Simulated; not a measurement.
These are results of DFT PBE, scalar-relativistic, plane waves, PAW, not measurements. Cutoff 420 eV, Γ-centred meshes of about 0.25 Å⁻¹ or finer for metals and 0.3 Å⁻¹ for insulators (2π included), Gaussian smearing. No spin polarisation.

These are static total energies at zero pressure.

Two forms of Zn2Si3N3 were relaxed alike.

A.

Space group P-4m2 (No. 115). a = 3.023 Å, b = 3.023 Å, c = 10.628 Å, α = 90.00°, β = 90.00°, γ = 90.00°
```tsv
atom	site	symmetry	x	y	z
Zn	2g	2mm.	0.5000	0.0000	0.6735
Si	2g	2mm.	0.0000	0.5000	0.8944
Si	1d	-4m2	0.0000	0.0000	0.5000
N	1a	-4m2	0.0000	0.0000	0.0000
N	2f	2mm.	0.5000	0.5000	0.1848
```

B.

Space group P-3m1 (No. 164). a = 2.882 Å, b = 2.882 Å, c = 34.329 Å, α = 90.00°, β = 90.00°, γ = 120.00°
| atom | site | symmetry | x | y | z |
| --- | --- | --- | --- | --- | --- |
| Zn | 2d | 3m. | 0.6667 | 0.3333 | 0.5985 |
| Zn | 2d | 3m. | 0.6667 | 0.3333 | 0.4677 |
| Si | 2c | 3m. | 0.0000 | 0.0000 | 0.0350 |
| Si | 2d | 3m. | 0.6667 | 0.3333 | 0.8162 |
| Si | 2d | 3m. | 0.6667 | 0.3333 | 0.7454 |
| N | 2d | 3m. | 0.3333 | 0.6667 | 0.0515 |
| N | 2c | 3m. | 0.0000 | 0.0000 | 0.8326 |
| N | 2c | 3m. | 0.0000 | 0.0000 | 0.7288 |

Question: Which would you expect to be lower, and how large is the difference?

Answer: B is lower, by 188 meV/atom. A has space group P-4m2 (No. 115), 12.1 Å³/atom and no gap on its mesh; B has space group P-3m1 (No. 164), 15.4 Å³/atom and no gap. The shortest distance is 1.73 Å (Si–N) in A and 1.76 Å (Si–N) in B. B holds Si–Si pairs (shortest 2.40 Å); in A the shortest Si–Si distance is 3.02 Å. In A, Zn has 2 N at 2.13 Å and 2 Si at 2.38 Å; Si on a site of symmetry 2mm has 2 N at 1.73 Å and 2 N at 1.88 Å; N on a site of symmetry -4m2 has 4 Si at 1.88 Å; 2 more sites not described. In B, Zn on its first site is surrounded by 9 Zn at 2.82–2.88 Å; around Si on its first site lie 3 N at 1.76 Å and 1 Si at 2.40 Å; N on its first site has 3 Si at 1.76 Å; 5 more sites not described. Both come from trial cells of a structure search.

Weakly bound directions are ill-defined at this level, which has no dispersion term (P-3m1), and this can change margins and order among such cells. In P-4m2 an odd number of electrons in the primitive cell allows no gap without spin; a larger cell or a magnetic state could open one. Trial moments fell under 0.15 μB along the way in P-4m2 and P-3m1; another start might hold them. Cells relaxed within their symmetry can be saddle points.

Wall time of the runs with 8 to 16 atoms in the input, where recorded: PBE single point (4 runs), 58 to 73 s each; PBE cell relaxation (2 runs), 7.5 to 10 min each. They ran on one thread of AMD EPYC 7571. Launch command: `dft run input.yaml --threads 1 --pin off --max-ram 2560MiB --backend cpu --events-out ev --progress --plain --runs-dir out`. The times give a sense of scale, and aren't a controlled comparison. The hosts were shared, so the times are rough. The program was a development build.
